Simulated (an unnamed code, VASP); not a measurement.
**Ni in VASP and in the unnamed code**

INCAR

```
ALGO     = Normal         # electronic algorithm
EDIFF    = 1E-6           # SCF threshold, eV
ENCUT    = 520            # plane-wave cutoff, eV
GGA      = RP             # functional
ISIF     = 2              # what is computed and relaxed
ISMEAR   = -1             # smearing method
LASPH    = True           # aspherical terms in the spheres
LCHARG   = False          # write CHGCAR
LREAL    = False          # projectors in reciprocal space
LWAVE    = False          # write WAVECAR
NBANDS   = 17             # bands
NELM     = 80             # most SCF steps
PREC     = Accurate       # precision mode
SIGMA    = 0.1            # smearing width, eV
```

Contents of KPOINTS:

```
k-points
0
Gamma
  16 16 9
```

The input POSCAR:

```
Ni
1.0
    2.6031129090      0.0000000000      0.0000000000
   -1.3015564545      2.2543619081      0.0000000000
    0.0000000000      0.0000000000      4.2790038577
Ni
2
Direct
    0.3333333333      0.6666666667      0.2500000000
    0.6666666667      0.3333333333      0.7500000000
```

Input for the unnamed code:

```yaml
crystal:
  lattice:
    - [2.603112909, 0.0, 0.0]
    - [-1.3015564545, 2.2543619081, 0.0]
    - [0.0, 0.0, 4.2790038577]
  atoms:
    - { symbol: Ni, position: [0.3333333333, 0.6666666667, 0.25] }
    - { symbol: Ni, position: [0.6666666667, 0.3333333333, 0.75] }
hamiltonian:
  xc: rpbe
  pseudopotentials:
    kind: paw
    paw:
      Ni: "pseudopotentials/Ni.paw"
basis:
  ecutwfc: 420
  fft_grid_basis: typed
kpoints:
  mp_grid: { grid: [16, 16, 9], shift: [0, 0, 0] }
magnetization:
  spin_polarized: false
scf:
  occupations: { method: fermi_dirac, width: 0.1 }
  lower_state_search: "off"
output:
  stress: true
```

Alike in both runs: task single point; functional RPBE; k mesh 16 × 16 × 9; occupations fermi-dirac, width 0.1 eV; no spin polarisation.

|  | VASP | unnamed code |
| --- | --- | --- |
| version | VASP 6.6.1 | unnamed code |
| potentials or method | VASP PAW PBE potentials, release 64 (Ni) | plane waves (420 eV) with PAW, scalar-relativistic |
| plane-wave cutoff (eV) | 520 | 420 |
| valence electrons in the cell | 20 | 36 |

The unnamed code gave:

| Quantity | Value |
| --- | --- |
| pressure (GPa) | -15.4 |
| largest component of the traceless stress (GPa) | 0.06 |

Problem. What did VASP give for the same quantities?

Solution. Pressure (GPa): -14.9; largest component of the traceless stress (GPa): 0.11.

The two sets of potentials don't hold the same shells in valence.

Caveats: the PAW data sets were made with another functional, which shifts forces and pressure a little (VASP); the run has no spin polarisation. Spin polarisation is off, so any magnetic state and its effect on volume and gap are missing.

Time and hardware:

|  | VASP | unnamed code |
| --- | --- | --- |
| wall time | not given | 1.5 s |
| run on | 1 core | 2 threads |
| processor | AMD EPYC 9R45 (Zen 5) | Arm Neoverse V2 |
| launch command | `mpirun -np 1 vasp_std > vasp.out` | not recorded |

Each run was timed once on a host shared with other jobs, which can slow it. A run may also have computed things that aren't shown. The unnamed code was a development build.
